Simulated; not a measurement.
InGaN2 (ordering on wurtzite) under strain

InGaN2, ordered on the wurtzite lattice (P3m1) with 4 atoms a cell, relaxed with r2SCAN. Space group P3m1 (No. 156), trigonal; a = 3.359 Å, c = 5.505 Å in the conventional setting, 13.45 Å³ an atom. Around Ga lie 4 N at 1.92–2.03 Å; around In lie 4 N at 2.10–2.18 Å; around N lie 1 Ga at 1.92 Å and 3 In at 2.10 Å; around N lie 3 Ga at 2.03 Å and 1 In at 2.18 Å.

The axes x, y and z are those of this cell:
```yaml
crystal:
  lattice:
    - [3.35939, 0.00000, 0.00000]
    - [-1.67969, 2.90931, 0.00000]
    - [0.00000, 0.00000, 5.50480]
  atoms:
    - { symbol: Ga, position: [0.33333, 0.66667, 0.00242] }
    - { symbol: In, position: [0.66667, 0.33333, 0.50027] }
    - { symbol: N, position: [0.33333, 0.66667, 0.35170] }
    - { symbol: N, position: [0.66667, 0.33333, 0.89561] }
```

Unstrained: With PBE the gap is 0.354 eV and direct, at Γ. The r2SCAN gap is direct at Γ: 0.669 eV. The HSE06 gap is direct at Γ: 1.411 eV. Meshes: PBE 12×12×6, r2SCAN 12×12×6, HSE06 6×6×4. Strains are changes of length per length. After each strain the atoms were relaxed again with r2SCAN within the symmetry that the strain leaves, so tilts or polar shifts that break it weren't tested; points keep the names that they have in the unstrained zone. (Calculated; spin-unpolarised; the phase may be known or hypothetical.)

Changes of the least gap in eV (an overlap counts as a negative gap):

| strain | volume change (%) | space group | PBE | r2SCAN | HSE06 | energy rise, r2SCAN (meV/atom) |
| --- | --- | --- | --- | --- | --- | --- |
| isotropic -2.09 % on every length | -6.1 | P3m1 | +0.229 | +0.240 | +0.281 | 28.4 |
| uniaxial +5.66 % along x | +5.7 | Cm | -0.240 | -0.260 | – | 31.9 |

Isotropic -2.09 % on every length. HSE06: the gap goes from 1.411 to 1.692 eV (+0.281 eV); with r2SCAN the top three valence levels at Γ, grouped 2+1 from the top over 312 meV, become 2+1 over 355 meV. Stress change with r2SCAN, compression positive: xx +11.29, yy +11.29, zz +12.50 GPa. For HSE06, dE_g/d ln V = -4.4 eV over this step.

Uniaxial +5.66 % along x, other directions held. PBE: the gap goes from 0.354 to 0.114 eV (-0.240 eV); least and direct gap lie within 0.04 eV, so its kind isn't settled; so small a gap is at the limit of these settings. r2SCAN: the gap goes from 0.669 to 0.409 eV (-0.260 eV); with r2SCAN the top three valence levels at Γ, grouped 2+1 from the top over 312 meV, become 1+1+1 over 276 meV. Stress change with r2SCAN, compression positive: xx -12.81, yy -5.37, zz -4.71, yz +0.12 GPa.

Spin-orbit coupling is left out, which matters wherever the heavy atoms make up the band edges.

Gaps or overlaps of about a tenth of an eV are at the limit of these meshes: between the points read a gap can be smaller or closed.

The meshes of the hybrids are coarse, so their gaps aren't converged to the digits shown.

The splittings at Γ are without spin-orbit coupling, which regroups them where it is of like size or larger.

Wall time of the runs with 4 atoms in the input: PBE single point (2 runs), 5.5 to 7.7 s each on 4 threads; PBE band structure, 11 s on 2 threads; r2SCAN single point (3 runs), 11 to 19 s each on 2 to 4 threads; PBE relaxation, 56 s on 2 threads; r2SCAN relaxation, 63 s on 2 threads; HSE06 single point (2 runs), 63 s to 2.4 min each on 2 to 4 threads. They ran on Intel Xeon Platinum 8375C (Ice Lake), where recorded. Launch command of the longest: `dft run input.yaml --threads 2 --pin off --max-ram 2211MiB --backend cpu --events-out ev --progress --plain --runs-dir out`. The times give a sense of scale, and aren't a controlled comparison. Some hosts were shared, so the times are rough. The program was a development build.
